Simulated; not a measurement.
## Which arrangement of a defect in rocksalt LiF is lowest?

Calculated with an electronic-structure code (density functional theory, PAW, plane waves); no spin–orbit coupling unless a column names it. Supercell F31Li31Cu, charge +1, a = 8.015 Å, b = 8.015 Å, c = 8.015 Å, α = 90.00°, β = 90.00°, γ = 90.00°, the single k point (¼, ¼, ¼) without its symmetry partners. All starts hold the same atoms, so total energies compare directly. Each was relaxed with PBEsol in a fixed cell; other functionals are single points on PBEsol atoms.

Starts (places in fractions of the cell):
- start 1: Cu started on a Li site and a F vacancy, 2.00 Å apart on the ideal sites at (0.500, 0.500, 0.500; 0.250, 0.500, 0.500)
- start 2: Cu started on a Li site and a F vacancy, 3.47 Å apart on the ideal sites at (0.500, 0.500, 0.500; 0.250, 0.250, 0.250)
- start 3: Cu started on a Li site and a F vacancy, 4.48 Å apart on the ideal sites at (0.500, 0.500, 0.500; 0.250, 0.000, 0.500)

Q: Which start is likely to end lowest, and by about how much?

A: PBEsol: start 1, by 0.46 eV over the next; r²SCAN: start 1, by 0.50 eV over the next; HSE06: start 1, by 0.35 eV over the next.

```
  start  PBEsol energy above the lowest (eV)  r²SCAN energy above the lowest (eV)  HSE06 energy above the lowest (eV)  moment (μB; PBEsol, HSE06)    nearest atoms at the end (Å)
start 1                                 0.00                                 0.00                                0.00                 0 (no spin)  F 2.05, F 2.05, F 2.07, F 2.07
start 2                                 0.55                                 0.60                                0.44                 0 (no spin)  F 2.11, F 2.11, F 2.11, F 2.16
start 3                                 0.46                                 0.50                                0.35                 0 (no spin)  F 2.08, F 2.09, F 2.09, F 2.20
```

The functionals agree on the lowest. By HSE06 the Boltzmann weight of the second against the lowest is about 0.02 at 1000 K, before site counts and vibrations.

Nearest atoms count from the first placed atom, else from the first vacant site. Each end is a point of small forces, not tested as a minimum, and a lower structure may exist that no start reached.

Wall time of the runs with 63 atoms in the input: r2SCAN single point (3 runs), 8.4 to 22 s each; PBEsol relaxation (3 runs), 17 to 48 s each; HSE06 single point (3 runs), 38 s to 2.1 min each. They ran on 8 threads of various Arm Neoverse and Intel Xeon processors. Launch command: `dft run in.yaml --threads 8 --pin off --max-ram 13300MiB --runs-dir r --events-out ev --progress --plain`. The times give a sense of scale, and aren't a controlled comparison. The hosts were shared, so the times are rough. The program was a development build.
